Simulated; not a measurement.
Theory: DFT PBE, scalar-relativistic, plane waves, PAW. Settings: cutoff 420 eV, Γ-centred meshes spaced at most about 0.3 Å⁻¹, and about 0.25 Å⁻¹ or finer for metals (2π included), Gaussian smearing. No spin polarisation.

These are static total energies at zero pressure.

Question: Order these relaxed structures of SiP₅ by energy, lowest first, with the energy over the lowest of them.
A.

```
Si P
1.0
     3.43913    0.00000    0.00000
    -1.71956    2.97837    0.00000
     0.00000    0.00000   25.26648
Si P
2 10
Direct
  0.00000 0.00000 0.95351
  0.00000 0.00000 0.04649
  0.66667 0.33333 0.91195
  0.33333 0.66667 0.08805
  0.33333 0.66667 0.73838
  0.00000 0.00000 0.69249
  0.66667 0.33333 0.26162
  0.00000 0.00000 0.30751
  0.66667 0.33333 0.61796
  0.33333 0.66667 0.57201
  0.33333 0.66667 0.38204
  0.66667 0.33333 0.42799
```

B.

```
Si P
1.0
     2.98746   -5.19634    0.00000
     2.98746    5.19634    0.00000
    -1.99345    0.00000    3.19715
Si P
1 5
Cartesian
  -0.0105 0.0000 0.1330
  0.9991 1.7339 3.1592
  2.0130 3.5057 2.0642
  0.9991 -1.7339 3.1592
  2.0130 -3.5057 2.0642
  1.9457 0.0000 2.0490
```

Answer: A (0 meV/atom), B (43 meV/atom). Forms: A P-3m1; B Cm. Counting P atoms around Si (those within 1.25 times the shortest such distance or 1.15 times the sum of covalent radii, 1.27 where that leaves under three; a plus sign parts nearer from farther groups): A has Si 3; B has Si 3+3. A holds Si–Si pairs (shortest 2.35 Å) and P–P nets (shortest 2.30 Å); B holds P–P nets (shortest 2.26 Å). Both come from invented guesses.

No dispersion correction is applied, so the spacing and binding between layers, chains or molecules are poorly described (P-3m1), and this can change margins and order among such cells. In Cm an odd number of electrons in the primitive cell allows no gap without spin; a larger cell or a magnetic state could open one. Cells relaxed within their symmetry can be saddle points. Some structure types and database cells were kept out of the candidates from the start, so a known form may be missing.
